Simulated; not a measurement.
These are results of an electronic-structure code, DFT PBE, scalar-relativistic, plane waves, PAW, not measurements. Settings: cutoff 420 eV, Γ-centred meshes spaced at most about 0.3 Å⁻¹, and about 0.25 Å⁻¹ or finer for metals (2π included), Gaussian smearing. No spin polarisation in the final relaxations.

These are static total energies at zero pressure.

Two relaxed structures of AsS₅:

A.

Space group P-6m2 (No. 187). a = 3.309 Å, b = 3.309 Å, c = 13.865 Å, α = 90.00°, β = 90.00°, γ = 120.00°
```json
{"atom": "As", "site": "1a", "symmetry": "-6m2", "x": "0.0000", "y": "0.0000", "z": "0.0000"}
{"atom": "S", "site": "2h", "symmetry": "3m.", "x": "0.3333", "y": "0.6667", "z": "0.8806"}
{"atom": "S", "site": "2g", "symmetry": "3m.", "x": "0.0000", "y": "0.0000", "z": "0.6144"}
{"atom": "S", "site": "1d", "symmetry": "-6m2", "x": "0.3333", "y": "0.6667", "z": "0.5000"}
```

B.

Space group I4/mcm (No. 140). a = 5.782 Å, b = 5.782 Å, c = 13.908 Å, α = 90.00°, β = 90.00°, γ = 90.00°
```tsv
atom	site	symmetry	x	y	z
As	4a	422	0.0000	0.0000	0.2500
S	4c	4/m..	0.0000	0.0000	0.0000
S	16l	..m	0.1224	0.6224	0.1355
```

Problem. Which is lower in energy, and by how much?

Solution. B is lower, by 65 meV/atom. A has space group P-6m2 (No. 187), 21.9 Å³/atom and no gap on its mesh; B has space group I4/mcm (No. 140), 19.4 Å³/atom and no gap. Counting S atoms around As (those within 1.25 times the shortest such distance or 1.15 times the sum of covalent radii; a plus sign parts nearer from farther groups; the shortest distance is added where it is long for a bond), A has As 6 and B has As 8+2 from 2.8 Å. B holds S–S pairs (shortest 2.00 Å); in A the shortest S–S distance is 2.48 Å, near bonding range too. Even the lower one lies +0.51 eV/atom against the reference forms of the elements (uncorrected), so neither is stable at this level. Both come from invented guesses.

No dispersion correction is applied, so the spacing and binding between layers, chains or molecules are poorly described (P-6m2, I4/mcm), and this can change margins and order among such cells. In P-6m2 an odd number of electrons in the primitive cell allows no gap without spin; a larger cell or a magnetic state could open one. A magnetic state wasn't ruled out in cells without spin, among them P-6m2. Cells relaxed within their symmetry can be saddle points.

Run times: of two of the runs behind this (PBE cell relaxation; inputs of 6 to 12 atoms), the shorter needed 3.2 min of wall time and the longer 5.9 min, on one thread of Intel Xeon at 2.7 GHz. Launch command: `dft run input.yaml --threads 1 --pin off --max-ram 2560MiB --backend cpu --events-out ev --progress --plain --runs-dir out`. The hosts were shared, and the program was a development build.
